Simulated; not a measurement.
These are results of an electronic-structure code, DFT PBE, scalar-relativistic, plane waves, PAW, not measurements. The screen uses 420 eV, coarse Γ-centred meshes (up to 0.6 Å⁻¹ on the start cell), Gaussian smearing of 0.15 eV, tolerances of 0.08 eV/Å and 0.8 GPa and 16 steps at most, with the symmetry of each start kept. No spin polarisation. Energies are free energies per atom, good to about 0.1 eV/atom between metallic cells, end volumes are rough, and groups of ends are read at 0.1 Å.

Two unrelaxed guesses for Be3Se2O:

A.

```yaml
crystal:
  lattice:
    - [-1.70000, 5.10000, 2.40500]
    - [1.70000, -5.10000, 2.40500]
    - [1.70000, 5.10000, -2.40500]
  atoms:
    - { symbol: Be, position: [0.41670, 0.25000, 0.16670] }
    - { symbol: Be, position: [0.08330, 0.25000, 0.83330] }
    - { symbol: Be, position: [0.75000, 0.25000, 0.50000] }
    - { symbol: Se, position: [0.33330, 0.00000, 0.33330] }
    - { symbol: Se, position: [0.66670, 0.00000, 0.66670] }
    - { symbol: O, position: [0.00000, 0.00000, 0.00000] }
```

B.

```yaml
crystal:
  lattice:
    - [5.09538, 0.00000, 0.00000]
    - [-2.54769, 4.41273, 0.00000]
    - [0.00000, 0.00000, 4.55913]
  atoms:
    - { symbol: Be, position: [0.21537, 0.00000, 0.50000] }
    - { symbol: Be, position: [0.00000, 0.21537, 0.50000] }
    - { symbol: Be, position: [0.78463, 0.78463, 0.50000] }
    - { symbol: Se, position: [0.33333, 0.66667, 0.50000] }
    - { symbol: Se, position: [0.66667, 0.33333, 0.50000] }
    - { symbol: O, position: [0.00000, 0.00000, 0.00000] }
```

Problem. Which is lower as given, and which after relaxing?

Solution. As given, A is lower by 1.21 eV/atom. Relaxed, A is lower by 0.60 eV/atom, so the order holds. A goes from Imm2 at 13.9 Å³/atom to Imm2 at 13.4 Å³/atom and gains 0.35 eV/atom. B goes from P-62m at 17.1 Å³/atom to P-62m at 13.8 Å³/atom and gains 0.96 eV/atom. The closest pair in A goes from Be–O and Be–Se at 2.08 Å to Be–O at 1.64 Å. The closest pair in B goes from Be–Be at 1.90 Å to Be–O at 2.01 Å. At the end: counting O or Se atoms around Be (for each partner element, those within 1.25 times its shortest distance or 1.15 times the sum of covalent radii, where it is the nearest in units of that sum or under 1.3; a plus sign parts groups by distance over the sum of covalent radii; a slash parts the counts of unlike sites), A has Be 2+2/4 and B has Be 2+2.

Of two of the runs behind this (PBE cell relaxation; inputs of 6 atoms), the shorter took 26 s of wall time and the longer 28 s, on one thread of Arm Neoverse V2. Launch command: `dft run input.yaml --threads 1 --pin off --max-ram 2560MiB --backend cpu --events-out ev --progress --plain --runs-dir out`. The hosts were shared, and the program was a development build.
